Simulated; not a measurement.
## Computed properties of BP (honeycomb monolayer)

All numbers come from a plane-wave code. These are computed values for a spin-unpolarised cell that may be hypothetical; none is a measurement.

Structure: BP (honeycomb monolayer), at its r2SCAN minimum. In-plane lattice: a = 3.204 Å, b = 3.204 Å, γ = 120.0°; thickness between the outer nuclei 0.00 Å. B is surrounded by 3 P at 1.85 Å; P is surrounded by 3 B at 1.85 Å.

Relaxed lattice by functional, symmetry kept:
```json
{"functional": "PBE", "k mesh": "12×12×1", "a (Å)": "3.214", "thickness (Å)": "0.00"}
{"functional": "r2SCAN", "k mesh": "12×12×1", "a (Å)": "3.204", "thickness (Å)": "0.00"}
{"functional": "PBEsol", "k mesh": "12×12×1", "a (Å)": "3.200", "thickness (Å)": "0.00"}
{"functional": "LDA", "k mesh": "12×12×1", "a (Å)": "3.179", "thickness (Å)": "0.00"}
{"functional": "HSE06", "k mesh": "6×6×1", "a (Å)": "3.201", "thickness (Å)": "0.00"}
```

Gaps on the r2SCAN cell, each the least over its mesh and the special points:

| level | k mesh | gap (eV) | kind | edges | least direct gap (eV) |
| --- | --- | --- | --- | --- | --- |
| LDA | 12×12×1 | 0.83 | direct | K | 0.83 |
| PBE | 12×12×1 | 0.89 | direct | K | 0.89 |
| r2SCAN | 12×12×1 | 1.08 | direct | K | 1.08 |
| r2SCANh | 6×6×1 | 1.46 | direct | K | 1.46 |
| HSE06 | 6×6×1 | 1.35 | direct | K | 1.35 |
| PBE0 | 6×6×1 | 1.96 | direct | K | 1.96 |
| LC-ωPBE | 6×6×1 alone | 5.29 | direct | K | 5.29 |

PBE: smearing of 0.02 eV; the others have fixed occupations.
Wave cutoffs: 420 eV, 500 eV (r2SCAN, r2SCANh).
A mesh marked alone had no extra points solved.

The HSE06 gap is direct at K: 1.35 eV.

r2SCAN covers 42 % of the step from PBE to HSE06. All these functionals give a gap of the same kind, direct.

The meshes of the hybrids are coarse, so their gaps aren't converged to the digits shown.

Cost: 12 timed runs behind this (inputs of 2 atoms) took 1.9 to 70 s of wall time each (median 34 s), on 2 threads of AMD EPYC 7R13 (Zen 3), plus one NVIDIA H100 GPU for 9 of the runs. Among them: LDA single point, 1.9 s on 2 threads; PBEsol relaxation, 30 s on one NVIDIA H100 GPU, with 2 threads; LC-wPBE single point, 35 s on one NVIDIA H100 GPU, with 2 threads; PBE0 single point, 70 s on one NVIDIA H100 GPU, with 2 threads. The times give a sense of scale, and aren't a controlled comparison. The hosts were shared, and the program was a development build.
